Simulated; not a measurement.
# MgO (001) on V(100): work function and capacitance, part 2 of 5

Wanted: Δφ, ε and EOT of MgO (001) on V(100).

Plane-wave DFT, PBEsol-D3(BJ), built-in PAW.

So far, work function, upper face (eV): step 2 (the bare metal) 3.82.

## 3. Film on the metal, relaxed, 7 atoms, units 1

System of this step: 1 unit of MgO (001) on V(100). The cell holds 7 atoms: 5 V, 1 Mg and 1 O. Its edges and angles: a = 2.977 Å, b = 2.977 Å, c = 26.409 Å, α = 90.0°, β = 90.0°, γ = 90.0°. Regions: metal, 5 atoms (5 V); film, 2 atoms (1 Mg and 1 O). Vacuum lies along c.

The structure is relaxed first, because levels and dipoles at a surface follow the positions of the outer atoms.

Input file input.yaml:

```yaml
crystal:
  lattice:
    - [2.97691955, 0.0, 0.0]
    - [0.0, 2.97691955, 0.0]
    - [0.0, 0.0, 26.4093256085]
  atoms:
    - { symbol: V, position: [0.0, 0.0, 0.3407887098] }
    - { symbol: V, position: [0.5, 0.5, 0.398626476] }
    - { symbol: V, position: [0.0, 0.0, 0.4564642423] }
    - { symbol: V, position: [0.5, 0.5, 0.5143020086] }
    - { symbol: V, position: [0.0, 0.0, 0.5721397749] }
    - { symbol: Mg, position: [0.5, 0.5, 0.6592112902] }
    - { symbol: O, position: [0.0, 0.0, 0.6592112902] }
kpoints:
  mp_grid: { grid: [12, 12, 1] }
hamiltonian:
  xc: pbesol
  dispersion: d3bj
scf:
  occupations: { method: fermi_dirac, width: 0.1 }
  convergence: { dr2_threshold: 1.0e-09 }
efield:
  axis: 3
  dipole_correction: true
  ramp_position: 0.97
  ramp_width: 0.06
relax:
  f_tol: 0.01
  max_steps: 90
  constraints: [{ sites: [0, 1] }]
output:
  write_potential: true
  write_density: true
  volumetric_format: npy
```

Command:

```sh
> dft run input.yaml --threads 4 --pin off --max-ram 8192MiB --backend cpu --events-out ev --progress --plain --runs-dir out
```

Numbers of over 12 decimals in the logs are rounded to 6 here.

The program printed:

```text
[...]
Crystal: 7 atoms, lattice volume = 234.041 Å³
Basis set: ecut = 420 eV, 4453 PW (Γ), exchange–correlation on 40×40×360 points (8 copies of the dense FFT grid, shifted against one another)
Bands: 49, of which v1, the nominal top of the filled ones, is band 41 counted from 1 (40 counted from 0)
Symmetry: 8 space group operations
[...]
k-points: 28 of 144
[...]
SCF iter   1: F=—  HF=-16901.770081 eV  |F-HF|=—  |Δ(HF+E_count)|=         —  Δρ=2.19e-2  dr2=9.15e0  ethr=1.77e-3  p=0.112 e·Å  D=8.65e-2 V/Å  ΔV_dip=-2.28 eV  dr2_dipole=3.16e0  V_vac-E_F(+/−)=1.98/4.26 eV  ⟨swp⟩=7.5  Hψ=5695  notcnv=0
[...]
SCF iter  13: F=-16901.662340 eV  HF=-16901.662340 eV  |F-HF|=7.82e-10  |Δ(HF+E_count)|=  2.98e-10  Δρ=2.34e-7  dr2=5.25e-10  ethr=1.23e-12  p=0.087 e·Å  D=6.72e-2 V/Å  ΔV_dip=-1.77 eV  dr2_dipole=4.44e-10  V_vac-E_F(+/−)=2.22/4.00 eV  ⟨swp⟩=7.1  Hψ=8263  notcnv=0
SCF 1 converged in 13 iterations: F = -16901.662340 eV  dr2 = 5.25e-10
[...]
relax step   1: F+E_penalty+E_count = -16901.66233977 eV  Δ(F+E_penalty+E_count) = +0.000e0 eV  max|allowed force component| = 7.702e-1 eV/Å  Δτ_max = 0.0000 Å  (13 SCF iters, accepted)
[...]
SCF iter   1: F=—  HF=-16901.983973 eV  |F-HF|=—  |Δ(HF+E_count)|=         —  Δρ=1.48e-2  dr2=3.51e0  ethr=3.10e-3  p=0.087 e·Å  D=6.72e-2 V/Å  ΔV_dip=-1.77 eV  dr2_dipole=5.17e-1  V_vac-E_F(+/−)=2.30/4.08 eV  ⟨swp⟩=4.1  Hψ=3471  notcnv=0
[...]
SCF iter  13: F=-16901.895444 eV  HF=-16901.895444 eV  |F-HF|=4.26e-10  |Δ(HF+E_count)|=   2.58e-9  Δρ=3.74e-7  dr2=6.06e-10  ethr=1.23e-12  p=0.096 e·Å  D=7.42e-2 V/Å  ΔV_dip=-1.96 eV  dr2_dipole=2.76e-10  V_vac-E_F(+/−)=2.04/4.00 eV  ⟨swp⟩=7.4  Hψ=8677  notcnv=0
SCF 2 converged in 13 iterations: F = -16901.895444 eV  dr2 = 6.06e-10
relax step   2: F+E_penalty+E_count = -16901.89544391 eV  Δ(F+E_penalty+E_count) = -2.331e-1 eV  max|allowed force component| = 5.585e-1 eV/Å  Δτ_max = 0.1948 Å  (13 SCF iters, accepted)
SCF iter   1: F=—  HF=-16902.178821 eV  |F-HF|=—  |Δ(HF+E_count)|=         —  Δρ=1.89e-2  dr2=5.70e0  ethr=3.10e-3  p=0.096 e·Å  D=7.42e-2 V/Å  ΔV_dip=-1.96 eV  dr2_dipole=1.14e0  V_vac-E_F(+/−)=2.13/4.09 eV  ⟨swp⟩=4.2  Hψ=3525  notcnv=0
[...]
SCF iter  12: F=-16902.065588 eV  HF=-16902.065588 eV  |F-HF|=3.46e-10  |Δ(HF+E_count)|=   7.68e-9  Δρ=4.35e-7  dr2=4.83e-10  ethr=1.23e-12  p=0.103 e·Å  D=7.96e-2 V/Å  ΔV_dip=-2.10 eV  dr2_dipole=1.23e-10  V_vac-E_F(+/−)=1.89/4.00 eV  ⟨swp⟩=7.8  Hψ=9361  notcnv=0
SCF 3 converged in 12 iterations: F = -16902.065588 eV  dr2 = 4.83e-10
relax step   3: F+E_penalty+E_count = -16902.06558790 eV  Δ(F+E_penalty+E_count) = -1.701e-1 eV  max|allowed force component| = 3.628e-1 eV/Å  Δτ_max = 0.1949 Å  (12 SCF iters, accepted)
[...]
relax step   4: F+E_penalty+E_count = -16902.17466932 eV  Δ(F+E_penalty+E_count) = -1.091e-1 eV  max|allowed force component| = 2.181e-1 eV/Å  Δτ_max = 0.1949 Å  (12 SCF iters, accepted)
[...]
relax step   5: F+E_penalty+E_count = -16902.21578316 eV  Δ(F+E_penalty+E_count) = -4.111e-2 eV  max|allowed force component| = 1.057e-1 eV/Å  Δτ_max = 0.1710 Å  (12 SCF iters, accepted)
[...]
relax step   6: F+E_penalty+E_count = -16902.21670162 eV  Δ(F+E_penalty+E_count) = -9.185e-4 eV  max|allowed force component| = 2.362e-2 eV/Å  Δτ_max = 0.0254 Å  (8 SCF iters, accepted)
SCF iter   1: F=—  HF=-16902.216642 eV  |F-HF|=—  |Δ(HF+E_count)|=         —  Δρ=3.29e-4  dr2=1.40e-3  ethr=1.54e-6  p=0.105 e·Å  D=8.15e-2 V/Å  ΔV_dip=-2.15 eV  dr2_dipole=2.48e-4  V_vac-E_F(+/−)=1.83/3.98 eV  ⟨swp⟩=2.2  Hψ=2319  notcnv=0
[...]
SCF iter   7: F=-16902.216746 eV  HF=-16902.216746 eV  |F-HF|=2.84e-10  |Δ(HF+E_count)|=   5.44e-9  Δρ=2.94e-7  dr2=3.65e-10  ethr=1.23e-12  p=0.106 e·Å  D=8.19e-2 V/Å  ΔV_dip=-2.16 eV  dr2_dipole=5.36e-11  V_vac-E_F(+/−)=1.82/3.98 eV  ⟨swp⟩=7.9  Hψ=8948  notcnv=0
SCF 7 converged in 7 iterations: F = -16902.216746 eV  dr2 = 3.65e-10
relax step   7: F+E_penalty+E_count = -16902.21674590 eV  Δ(F+E_penalty+E_count) = -4.429e-5 eV  max|allowed force component| = 2.896e-3 eV/Å  Δτ_max = 0.0029 Å  (7 SCF iters, accepted)
NSCF: frozen V_eff on 28 k-points
[...]
SCF converged after 7 iterations
Free energy (F): -16902.216746 eV
[...]
Internal energy: -16901.991463 eV  (E = F + TS)
E sigma→0 (E₀):  -16902.104104 eV
Entropy (-TS):   -0.225283 eV (-32.183 meV/atom)
Fermi energy:    3.987727 eV
Dipole field:    D = 0.081909 V/Å  (p = 0.105941 e·Å, saw-weighted, corrected)
Work function:   Φ+ = 1.8161 eV   Φ− = 3.9793 eV
[...]
--- Forces (eV/Å), atoms counted from 1 ---
  atom   1  V      0.00000000     0.00000000     1.51039967
  atom   2  V     -0.00000000     0.00000000    -1.51020258
  atom   3  V      0.00000000     0.00000000    -0.00158424
  atom   4  V      0.00000000     0.00000000    -0.00116608
  atom   5  V      0.00000000     0.00000000     0.00289609
  atom   6  Mg     0.00000000     0.00000000    -0.00061793
  atom   7  O      0.00000000     0.00000000     0.00026427
  max |Σ_I F_I| component: 1.08e-5 eV/Å
--- Band table (eV; the first three rows and the last of 28) ---
  k-point 0: bands = [... 37 lower, 4.1484, 4.2119, 4.2594, 4.2594, 4.4601, 4.4601, 4.6802, 4.6802, ... 4 higher]
  k-point 1: bands = [... 37 lower, 3.9327, 4.1312, 4.2049, 4.3438, 4.3517, 4.4547, 4.5608, 4.6289, ... 4 higher]
  k-point 2: bands = [... 37 lower, 3.7654, 3.7656, 4.0715, 4.2143, 4.4044, 4.5873, 4.6676, 4.7588, ... 4 higher]
  k-point 27: bands = [... 37 lower, 3.0827, 3.0827, 3.7836, 3.7836, 5.5868, 5.5868, 5.6366, 6.1960, ... 4 higher]
--- Relaxed structure (7 steps of the walk, 7 accepted, 0 SCFs on fresh bases) ---
  F+E_penalty+E_count = -16902.21674590 eV   max|allowed force component| = 2.896e-3 eV/Å
  atoms:
    - { symbol: V, position: [0.0, 0.0, 0.3407887098] }
    - { symbol: V, position: [0.5, 0.5, 0.398626476] }
    - { symbol: V, position: [0, 0.0, 0.451878] }
    - { symbol: V, position: [0.5, 0.5, 0.510128] }
    - { symbol: V, position: [0, 0.0, 0.556477] }
    - { symbol: Mg, position: [0.5, 0.5, 0.629964] }
    - { symbol: O, position: [0, 0.0, 0.634885] }
```

It took 55 s on 4 threads of Intel Xeon Platinum 8259CL at 2.50GHz (Skylake/Cascade Lake), shared host; peak memory 0.71 GiB; 3.5 min of CPU time.

This run has no spin polarisation although its electron count is odd.

Step by step:

| step | energy less that of the first step (eV) | largest force component (eV/Å) |
| --- | --- | --- |
| 1 | 0.0000 | 0.7702 |
| 2 | -0.2331 | 0.5585 |
| 3 | -0.4032 | 0.3628 |
| 4 | -0.5123 | 0.2181 |
| 5 | -0.5534 | 0.1057 |
| 6 | -0.5544 | 0.0236 |
| 7 | -0.5544 | 0.0029 |

The run keeps the 8 symmetry operations that it works with, so distortions that break them were not tested.

The atoms that moved most (Å):

```
atom     dx     dy      dz  length
 Mg6  0.000  0.000  -0.772   0.772
  O7  0.000  0.000  -0.642   0.642
  V5  0.000  0.000  -0.414   0.414
  V3  0.000  0.000  -0.121   0.121
  V4  0.000  0.000  -0.110   0.110
```

This step gave:

```
energy at zero smearing        : -16902.1041 eV
work function, upper face      : 1.816 eV
work function, lower face      : 3.979 eV
dipole along the normal        : 0.1059 e·Å
step between the vacuum levels : -2.163 eV
```

Running mean over 1.527 and then 2.105 Å of the planar mean; the ramp of the sawtooth is left out. The electron's electrostatic potential energy less the Fermi level by z:

```csv
z (Å),electron's electrostatic potential energy less the Fermi level (eV)
3.5,3.98
4.0,3.98
4.5,3.97
5.0,3.96
5.5,3.92
6.0,3.80
6.5,3.47
7.0,2.56
7.5,0.791
8.0,-1.66
8.5,-4.23
9.0,-6.30
9.5,-7.55
10.0,-8.11
10.5,-8.33
11.0,-8.45
11.5,-8.43
12.0,-8.29
12.5,-8.26
13.0,-8.55
13.5,-9.00
14.0,-9.13
14.5,-8.59
15.0,-7.97
15.5,-8.03
16.0,-8.53
16.5,-8.72
17.0,-7.58
17.5,-5.04
18.0,-2.00
18.5,0.427
19.0,1.48
19.5,1.73
20.0,1.79
20.5,1.81
21.0,1.81
21.5,1.81
22.0,1.82
22.5,1.82
23.0,1.82
```

The relaxation took 7 steps and lowered the energy by 0.55 eV; the largest force on the free atoms ends at 0.0029 eV/Å.

The work function is now 1.82 eV, -2.00 eV from the bare metal.

## 4. Single point, 7 atoms, units 1, field 0.1 V/Å

A sawtooth potential applies the field, turning back in the middle of the vacuum. With the dipole correction the typed value is the field outside the slab. The induced dipole is small, so the SCF threshold is tight.

Input file input.yaml:

```yaml
crystal:
  lattice:
    - [2.97691955, 0.0, 0.0]
    - [0.0, 2.97691955, 0.0]
    - [0.0, 0.0, 26.4093256085]
  atoms:
    - { symbol: V, position: [0.0, 0.0, 0.3407887098] }
    - { symbol: V, position: [0.5, 0.5, 0.398626476] }
    - { symbol: V, position: [0.0, 0.0, 0.4518781324] }
    - { symbol: V, position: [0.5, 0.5, 0.510127787] }
    - { symbol: V, position: [0.0, 0.0, 0.5564765712] }
    - { symbol: Mg, position: [0.5, 0.5, 0.6299642176] }
    - { symbol: O, position: [0.0, 0.0, 0.6348851734] }
kpoints:
  mp_grid: { grid: [12, 12, 1] }
hamiltonian:
  xc: pbesol
  dispersion: d3bj
scf:
  occupations: { method: fermi_dirac, width: 0.1 }
  convergence: { dr2_threshold: 1.0e-10 }
efield:
  axis: 3
  dipole_correction: true
  ramp_position: 0.97
  ramp_width: 0.06
  amplitude: 0.1
output:
  write_potential: true
  write_density: true
  volumetric_format: npy
```

The program printed:

```text
[...]
Crystal: 7 atoms, lattice volume = 234.041 Å³
Basis set: ecut = 420 eV, 4453 PW (Γ)
Bands: 49, of which v1, the nominal top of the filled ones, is band 41 counted from 1 (40 counted from 0)
Symmetry: 8 space group operations
[...]
k-points: 28 of 144
[...]
SCF iter   1: F=—  HF=-16911.434135 eV  |F-HF|=—  |Δ(HF+E_count)|=         —  Δρ=9.72e-2  dr2=1.35e2  ethr=3.10e-3  p=0.053 e·Å  D=4.08e-2 V/Å  ΔV_dip=-1.08 eV  dr2_dipole=1.19e1  V_vac-E_F(+/−)=10.27/8.93 eV  ⟨swp⟩=9.4  Hψ=7031  notcnv=0
[...]
SCF iter  21: F=-16902.230199 eV  HF=-16902.230199 eV  |F-HF|=5.82e-11  |Δ(HF+E_count)|=  3.93e-10  Δρ=1.60e-7  dr2=8.77e-11  ethr=1.00e-12  p=0.162 e·Å  D=1.25e-1 V/Å  ΔV_dip=-3.30 eV  dr2_dipole=2.03e-15  V_vac-E_F(+/−)=2.50/3.39 eV  ⟨swp⟩=12.6  Hψ=7030  notcnv=0
SCF 1 converged in 21 iterations: F = -16902.230199 eV  dr2 = 8.77e-11
[...]
SCF converged after 21 iterations
Free energy (F): -16902.230199 eV
[...]
Internal energy: -16902.005872 eV  (E = F + TS)
E sigma→0 (E₀):  -16902.118036 eV
Entropy (-TS):   -0.224327 eV (-32.047 meV/atom)
Fermi energy:    3.940744 eV
Dipole field:    D = 0.125011 V/Å  (p = 0.161688 e·Å, saw-weighted, corrected)
Work function:   not extracted (applied field tilts the vacuum); planar V_es + V_field profile in the machine report
[...]
--- Band table (eV; the first three rows and the last of 28) ---
  k-point 0: bands = [... 37 lower, 4.1014, 4.2127, 4.2127, 4.2512, 4.4134, 4.4134, 4.6338, 4.6338, ... 4 higher]
  k-point 1: bands = [... 37 lower, 3.8858, 4.0844, 4.1627, 4.2969, 4.3545, 4.4381, 4.5143, 4.5820, ... 4 higher]
  k-point 2: bands = [... 37 lower, 3.7130, 3.7188, 4.0238, 4.1673, 4.3578, 4.5405, 4.6199, 4.7951, ... 4 higher]
  k-point 27: bands = [... 37 lower, 3.0362, 3.0362, 3.7374, 3.7374, 5.5420, 5.5420, 5.5900, 6.1497, ... 4 higher]
```

Run time: 22 s. Hardware: 4 threads; peak memory 0.76 GiB; 84 s of CPU time.

This step gave:

```
energy at zero smearing : -16902.1180 eV
dipole along the normal : 0.1617 e·Å
```

The dipole is 0.162 e·Å.

## 5. Single point, 7 atoms, units 1, field -0.1 V/Å

input.yaml: that of step 4 with these lines changed.

```diff
@@ -26,3 +26,3 @@
   ramp_width: 0.06
-  amplitude: 0.1
+  amplitude: -0.1
 output:
```

The program printed:

```text
[...]
Crystal: 7 atoms, lattice volume = 234.041 Å³
Basis set: ecut = 420 eV, 4453 PW (Γ)
Bands: 49, of which v1, the nominal top of the filled ones, is band 41 counted from 1 (40 counted from 0)
Symmetry: 8 space group operations
[...]
k-points: 28 of 144
[...]
SCF iter   1: F=—  HF=-16911.457505 eV  |F-HF|=—  |Δ(HF+E_count)|=         —  Δρ=9.72e-2  dr2=1.35e2  ethr=3.10e-3  p=-0.053 e·Å  D=-4.08e-2 V/Å  ΔV_dip=1.08 eV  dr2_dipole=1.16e1  V_vac-E_F(+/−)=8.90/10.20 eV  ⟨swp⟩=9.4  Hψ=7016  notcnv=0
[...]
SCF iter  23: F=-16902.209108 eV  HF=-16902.209108 eV  |F-HF|=3.64e-11  |Δ(HF+E_count)|=  1.31e-10  Δρ=1.03e-7  dr2=3.96e-11  ethr=1.00e-12  p=0.047 e·Å  D=3.67e-2 V/Å  ΔV_dip=-0.97 eV  dr2_dipole=7.87e-12  V_vac-E_F(+/−)=1.18/4.53 eV  ⟨swp⟩=14.6  Hψ=5906  notcnv=0
SCF 1 converged in 23 iterations: F = -16902.209108 eV  dr2 = 3.96e-11
[...]
SCF converged after 23 iterations
Free energy (F): -16902.209108 eV
[...]
Internal energy: -16901.982538 eV  (E = F + TS)
E sigma→0 (E₀):  -16902.095823 eV
Entropy (-TS):   -0.226570 eV (-32.367 meV/atom)
Fermi energy:    4.015243 eV
Dipole field:    D = 0.036695 V/Å  (p = 0.047460 e·Å, saw-weighted, corrected)
Work function:   not extracted (applied field tilts the vacuum); planar V_es + V_field profile in the machine report
[...]
--- Band table (eV; the first three rows and the last of 28) ---
  k-point 0: bands = [... 37 lower, 4.1607, 4.1761, 4.2866, 4.2866, 4.4875, 4.4875, 4.7074, 4.7074, ... 4 higher]
  k-point 1: bands = [... 37 lower, 3.9673, 4.1586, 4.2210, 4.3181, 4.3713, 4.4764, 4.5882, 4.6570, ... 4 higher]
  k-point 2: bands = [... 37 lower, 3.7930, 3.7982, 4.1000, 4.2420, 4.4317, 4.6136, 4.6713, 4.7341, ... 4 higher]
  k-point 27: bands = [... 37 lower, 3.1101, 3.1101, 3.8107, 3.8107, 5.6133, 5.6133, 5.6637, 6.2235, ... 4 higher]
```

Elapsed: 23 s, on 4 threads; peak memory 0.76 GiB; 87 s of CPU time.

Numbers from this step:

```yaml
energy_at_zero_smearing: -16902.0958 eV
dipole_along_the_normal: 0.04746 e·Å
```

The dipole is 0.0475 e·Å.

(Continued in part 3 of 5.)

[Logs are printed without paths, hosts, clocks, repeated set-up lines and the standing remarks that a program may print on its own settings, such as how far it seeks lower states.]

[Hosts, paths, dates, database ids (printed as entryN), source tags and the programs' standing remarks are cut or masked in the printed files.]

[Maps of the electrostatic potential energy from the program leave out the sawtooth potential of an applied field or a dipole correction, so their vacuum need not be flat; planar profiles and work functions include it.]
